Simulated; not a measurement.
Could Nb$_{4}$AsPC$_{2}$ exist in this structure?

Plane-wave DFT with scalar-relativistic PAW potentials. The crystal relaxes under PBE to P-6m2 with a = 3.313 Å, c = 11.833 Å, 14.06 Å³/atom. No spin polarisation. The structure is a made-up candidate, not known to be the stable one.

```
Nb P As C
1.0
     3.31262    0.00000    0.00000
    -1.65631    2.86881    0.00000
     0.00000    0.00000   11.83257
Nb P As C
4 1 1 2
Direct
  0.33333 0.66667 0.15969
  0.66667 0.33333 0.64666
  0.66667 0.33333 0.35334
  0.33333 0.66667 0.84031
  0.33333 0.66667 0.50000
  0.66667 0.33333 0.00000
  0.00000 0.00000 0.25450
  0.00000 0.00000 0.74550
```

Question: Test it against the elements, against displacements at the zone centre and against strain.

Answer:
- Energy over the elements: -0.741 eV/atom (PBE, standard states in the same functional, gases uncorrected)
- Optical modes at Γ: all 21 real, 113 to 600 cm⁻¹ (PBE, no gap at this level, so no LO-TO term)
- Least eigenvalue of the elastic tensor: 118 GPa (PBE, smearing 0.15 eV on a cell relaxed with it; where the run has no gap this value hangs on mesh and smearing)

It passes all three tests. So it is a local minimum against everything tried and bound against the elements. Modes at other wave vectors, other structures and decomposition into other compounds weren't tested here.

Cost: 3 runs of about 58 core-minutes in all, on Arm Neoverse V2 (shared hosts).